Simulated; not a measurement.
## Structure relaxation of MoPt₂

Level of theory: DFT PBE, scalar-relativistic, plane waves, PAW. Cutoff 420 eV, Γ-centred k mesh, Gaussian smearing, no spin polarisation in the final step.

This is the end of a relaxation of cell and atoms.

```
CELL_PARAMETERS angstrom
3.84825 0.00000 0.00000
0.00000 3.84825 0.00000
0.00000 0.00000 6.63438
ATOMIC_POSITIONS crystal
Mo 0.00000 0.50000 0.69215
Mo 0.50000 0.00000 0.30785
Pt 0.00000 0.00000 0.00000
Pt 0.50000 0.50000 0.00000
Pt 0.00000 0.50000 0.31535
Pt 0.50000 0.00000 0.68465
```

Formation energies are uncorrected and refer to the elements' standard structures at the same level.

**Question.** What space group does it have?

**Answer.** P4/nmm (No. 129). Conventional cell: a = 3.848 Å, c = 6.634 Å. Mo is coordinated by 1 Pt at 2.50 Å and 8 Pt at 2.72–2.81 Å; Pt on Wyckoff site a (2 atoms of the primitive cell) has 8 Pt at 2.72–2.84 Å and 4 Mo at 2.81 Å; Pt on Wyckoff site c (2 atoms of the primitive cell) is coordinated by 1 Mo at 2.50 Å, 4 Mo at 2.72 Å and 4 Pt at 2.84 Å.

**Question.** How far does it lie from the elements in energy?

**Answer.** -0.05 eV/atom.

**Question.** Is it a metal?

**Answer.** Yes, bands cross the Fermi level on the 10×10×6 mesh.

The final run used a 10×10×6 mesh on its 6-atom cell and 0.10 eV smearing. The k mesh leaves about 4 meV/atom of noise in metals. Spin–orbit coupling is left out. The cell came from a trial start, so MoPt₂ may not exist in this structure.

Cost: 3 runs of about 3.4 core-minutes in all, on Arm Neoverse V1 (shared hosts).